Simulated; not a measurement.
# Relaxing MgCu₂

Computed with DFT PBE, scalar-relativistic, plane waves, PAW. Cutoff 420 eV, Γ-centred k mesh, Gaussian smearing, no spin polarisation in the final step.

MgCu₂ was placed on the MoSi2 (C11b) structure type (I4/mmm, No. 139), with Mg in place of Mo, Cu in place of Si, at a guessed volume.

```yaml
crystal:
  lattice:
    - [-1.63045, 1.63045, 3.99970]
    - [1.63045, -1.63045, 3.99970]
    - [1.63045, 1.63045, -3.99970]
  atoms:
    - { symbol: Mg, position: [0.00000, 0.00000, 0.00000] }
    - { symbol: Cu, position: [0.66500, 0.66500, 0.00000] }
    - { symbol: Cu, position: [0.33500, 0.33500, 0.00000] }
```

Cell and atoms relax at zero pressure; the relaxation can't lower the symmetry of the start. After a coarse first stage the cell is made exact in the group found at 0.06 Å.

Formation energies are uncorrected and refer to the elements' standard structures at the same level.

Q: What does it relax into?

A: It keeps I4/mmm (No. 139). The result has the MoSi2 (C11b) structure. Conventional cell: a = 3.116 Å, c = 8.880 Å. Mg has 10 Cu at 2.73–2.83 Å and 4 Mg at 3.12 Å; Cu has 4 Cu at 2.52 Å, 5 Mg at 2.73–2.83 Å and 5 Cu at 3.12–3.22 Å.

```xyz
3
Lattice="-1.5579 1.5579 4.4399 1.5579 -1.5579 4.4399 1.5579 1.5579 -4.4399" Properties=species:S:1:pos:R:3 pbc="T T T"
Mg    0.0000    0.0000    0.0000
Cu    0.0000    0.0000    6.0477
Cu    0.0000    0.0000    2.8320
```

Q: What are its volume, energy, density and gap?

A: The volume per atom is 14.37 Å³. The density is 5.83 g/cm³ and the energy over the elements is -0.06 eV/atom. The gap on the 20×20×20 mesh is 0 eV (a metal).

The final run used a 20×20×20 mesh on its 3-atom cell and 0.10 eV smearing. The k mesh leaves about 4 meV/atom of noise in metals. A structure relaxed within its symmetry needn't be a true minimum. The steps took roughly 5 core-minutes in all.